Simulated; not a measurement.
**GeF2: relaxation of cell and atoms**

Level of theory: DFT, PBE, PAW with the program's default frozen-core files, scalar-relativistic.

Command: `dft run input.yaml --threads 1 --pin off --max-ram 3072MiB --backend cpu --events-out ev --progress --plain --runs-dir out` The run took about 18 s on 1 thread of a shared machine.

```yaml
crystal:
  lattice:
    - [0.0, 2.5553258337, 2.5553258337]
    - [2.5553258337, 0.0, 2.5553258337]
    - [2.5553258337, 2.5553258337, 0.0]
  atoms:
    - { symbol: Ge, position: [0.0, 0.0, 0.0] }
    - { symbol: F, position: [0.25, 0.25, 0.25] }
    - { symbol: F, position: [0.75, 0.75, 0.75] }
kpoints:
  mp_grid: { grid: [11, 11, 11] }
scf:
  occupations: { method: fermi_dirac, width: 0.03 }
hamiltonian:
  xc: pbe
  pseudopotentials: { kind: paw }
output:
  forces: true
  stress: true
  write_density: true
  write_potential: true
  elf: true
  volumetric_format: npy
relax:
  f_tol: 0.005
  max_steps: 80
  cell: {}
```

The cell is built from the fluorite type as a first guess.

The cutoff is 420 eV; energies and pressures of the walk include the program's estimate of the Pulay term.

Each frame lists the cell vectors (Å), then Cartesian positions (Å); symmetry keeps all forces zero. Free energies count from the first step, -5911.0825 eV.

The walk took 11 evaluations in all; steps that aren't listed are left out.

Step 1: E = 0.0 meV, P = 34.50 GPa

```
cell 0.0000 2.5553 2.5553 2.5553 0.0000 2.5553 2.5553 2.5553 0.0000
Ge    0.0000    0.0000    0.0000
F     1.2777    1.2777    1.2777
F     3.8330    3.8330    3.8330
```

Step 2:

```
cell 0.0000 2.6799 2.6799 2.6799 0.0000 2.6799 2.6799 2.6799 0.0000
Ge    0.0000    0.0000    0.0000
F     1.3399    1.3399    1.3399
F     4.0198    4.0198    4.0198
```

Step 3: E = -665.0 meV, P = 1.13 GPa

```
cell 0.0000 2.7224 2.7224 2.7224 0.0000 2.7224 2.7224 2.7224 0.0000
Ge    0.0000    0.0000    0.0000
F     1.3612    1.3612    1.3612
F     4.0836    4.0836    4.0836
```

Step 4: E = -664.9 meV, P = -0.06 GPa

```
cell 0.0000 2.7303 2.7303 2.7303 0.0000 2.7303 2.7303 2.7303 0.0000
Ge    0.0000    0.0000    0.0000
F     1.3651    1.3651    1.3651
F     4.0954    4.0954    4.0954
```

Step 5: E = -665.0 meV, P = 0.00 GPa

```
cell 0.0000 2.7298 2.7298 2.7298 0.0000 2.7298 2.7298 2.7298 0.0000
Ge    0.0000    0.0000    0.0000
F     1.3649    1.3649    1.3649
F     4.0948    4.0948    4.0948
```

Step 6: E = -770.1 meV, P = 4.07 GPa (the cell of the step before, solved again on a basis chosen afresh, hence the jump)

Step 7: E = -784.9 meV, P = 1.14 GPa

```
cell 0.0000 2.7576 2.7576 2.7576 0.0000 2.7576 2.7576 2.7576 0.0000
Ge    0.0000    0.0000    0.0000
F     1.3788    1.3788    1.3788
F     4.1363    4.1363    4.1363
```

Give the energy, pressure of step 2.

E = -619.9 meV, P = 7.97 GPa
```
Ge    0.0000    0.0000    0.0000
F     1.3399    1.3399    1.3399
F     4.0198    4.0198    4.0198
```

How does the relaxation end?

It converges, with a = 5.541 Å, b = 5.541 Å, c = 5.541 Å, α = 90.00°, β = 90.00°, γ = 90.00° (conventional cell, space group Fm-3m). The last solve (on a basis chosen afresh for the final cell, so its energy is not quite comparable) gives E = -792.6 meV, P = 0.00 GPa:
```
cell 0.0000 2.7704 2.7704 2.7704 0.0000 2.7704 2.7704 2.7704 0.0000
Ge    0.0000    0.0000    0.0000
F     1.3852    1.3852    1.3852
F     4.1556    4.1556    4.1556
```
